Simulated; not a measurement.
Theory: DFT PBE, scalar-relativistic, plane waves, PAW. All cells share a 420 eV cutoff and Γ-centred k meshes spaced at most about 0.3 Å⁻¹ (about 0.25 or finer for metals, 2π included). No spin polarisation.

Temperature and zero-point effects are left out.

Two forms of InGa5N6 were relaxed alike.

A. Space group Cmmm (No. 65), orthorhombic, a = 4.375 Å, b = 13.003 Å, c = 4.373 Å. In has 6 N at 2.19–2.28 Å; around Ga on a site of symmetry mmm lie 6 N at 2.15–2.19 Å; around Ga on a site of symmetry m2m lie 1 N at 2.03 Å and 5 N at 2.19 Å; Ga on a second site of symmetry m2m has 6 N at 2.14–2.21 Å; N on a site of symmetry m2m is surrounded by 6 Ga at 2.14–2.19 Å; 3 more sites not described.

B. Space group P-3m1 (No. 164), trigonal, a = 3.070 Å, c = 15.091 Å. Around In lie 6 N at 2.29 Å; Ga on a site of symmetry 3m has 6 N at 2.15–2.16 Å; Ga on a second site of symmetry 3m has 6 N at 2.13–2.16 Å; around Ga on a site of symmetry -3m lie 6 N at 2.15 Å; N on its first site is surrounded by 6 Ga at 2.15–2.16 Å; 2 more sites not described.

**Question.** Which arrangement of the elements on these sites is preferred, and by what margin?

**Answer.** B is lower, by 20 meV/atom. The two share one framework of sites and differ in which element sits where. A has In and Ga ordered on rock salt sites, space group Cmmm (No. 65), 10.4 Å³/atom and no gap on its mesh; B has In and Ga ordered on rock salt sites, space group P-3m1 (No. 164), 10.3 Å³/atom and a gap of 0.34 eV. Counting N atoms around Ga and In (those within 1.25 times the shortest such distance or 1.15 times the sum of covalent radii, 1.27 where that leaves under three), A and B both have In 6, Ga 6. Even the lower one lies +0.12 eV/atom against the reference forms of the elements (uncorrected), a margin that errors in the energy of the gaseous reference can exceed. Both come from invented guesses.

The k mesh leaves some 4 meV/atom of noise in the energy of each metallic cell. Kohn–Sham gaps at this level usually fall short of measured ones. The zero gap of Cmmm may come from the functional, which often closes small gaps. Cells relaxed within their symmetry can be saddle points.
